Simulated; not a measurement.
# ZrH2: the cost of one run

Program: an electronic-structure code. Level of theory: DFT PBE, scalar-relativistic, plane waves, PAW, unless a step names another level. These are calculated values, not measurements.

1 further run of the same task is left out (set aside as unsound or not needed). Runs told in other sessions of the task aren't counted.

## 1. Starting point

It takes space group I4/mmm (No. 139, tetragonal). The conventional cell has a = 3.536 Å, b = 3.536 Å, c = 4.412 Å, α = 90.00°, β = 90.00°, γ = 90.00°. Zr (site symmetry 4/mmm) is surrounded by 8 H at 2.08 Å. H (site symmetry -4m2) has 4 Zr at 2.08 Å in its first shell of neighbours.

Coordinates:

```cif
data_structure
_symmetry_space_group_name_H-M 'P 1'
_symmetry_Int_Tables_number 1
_cell_length_a 3.3347
_cell_length_b 3.3347
_cell_length_c 3.3347
_cell_angle_alpha 115.955
_cell_angle_beta 115.955
_cell_angle_gamma 97.162
_cell_volume 27.59
loop_
_atom_site_label
_atom_site_type_symbol
_atom_site_fract_x
_atom_site_fract_y
_atom_site_fract_z
_atom_site_occupancy
Zr1 Zr 0.00000 0.00000 0.00000 1
H1 H 0.25000 0.75000 0.50000 1
H2 H 0.75000 0.25000 0.50000 1
```

The cell was relaxed beforehand at this level, from a generated guess; it is a trial structure. At a tolerance of 0.05 Å it has space group I4/mmm (No. 139); it has 9.20 Å³/atom, an uncorrected energy of -0.57 eV/atom over the elements and, on its mesh, gap none (metal).

## 2. The same geometry with r2SCAN

input.yaml reads:

```yaml
crystal:
  lattice:
    - [-1.7682461464, 1.7682461464, 2.2061329664]
    - [1.7682461464, -1.7682461464, 2.2061329664]
    - [1.7682461464, 1.7682461464, -2.2061329664]
  atoms:
    - { symbol: Zr, position: [0.0, 0.0, 0.0] }
    - { symbol: H, position: [0.25, 0.75, 0.5] }
    - { symbol: H, position: [0.75, 0.25, 0.5] }
basis:
  ecutwfc: 500
kpoints:
  mp_grid: { grid: [18, 18, 18] }
  band_path:
    path:
      - [[0.0, 0.0, 0.0], [0.0, 0.0, 0.5], [0.25, 0.25, 0.25], [0.0, 0.5, 0.0], [0.0, 0.0, 0.0], [0.5, 0.5, -0.5], [0.41060612, 0.58939388, -0.41060612]]
      - [[-0.41060612, 0.41060612, 0.41060612], [0.0, 0.0, 0.0]]
      - [[0.0, 0.0, 0.5], [-0.32121223, 0.32121223, 0.5]]
      - [[0.5, 0.5, -0.32121223], [0.5, 0.5, -0.5]]
    npoints: 14
hamiltonian:
  xc: r2scan
scf:
  occupations: { method: gaussian, width: 0.1 }
  n_extra_bands: 7
output:
  forces: true
  stress: true
  eigenvalues: true
  populations: true
  dos: { projected: true, de: 0.02, nscf_kmesh: { grid: [22, 22, 22] } }
  bader: true
```

Run with:

```sh
$ dft run input.yaml --threads 1 --pin off --max-ram 2560MiB --backend cpu --events-out ev --progress --plain --runs-dir out
```

**Question.** How long does this run take on 1 thread of Arm Neoverse V1, shared host, and how much memory does it need?

About 62 s, with a peak of 0.57 GiB.
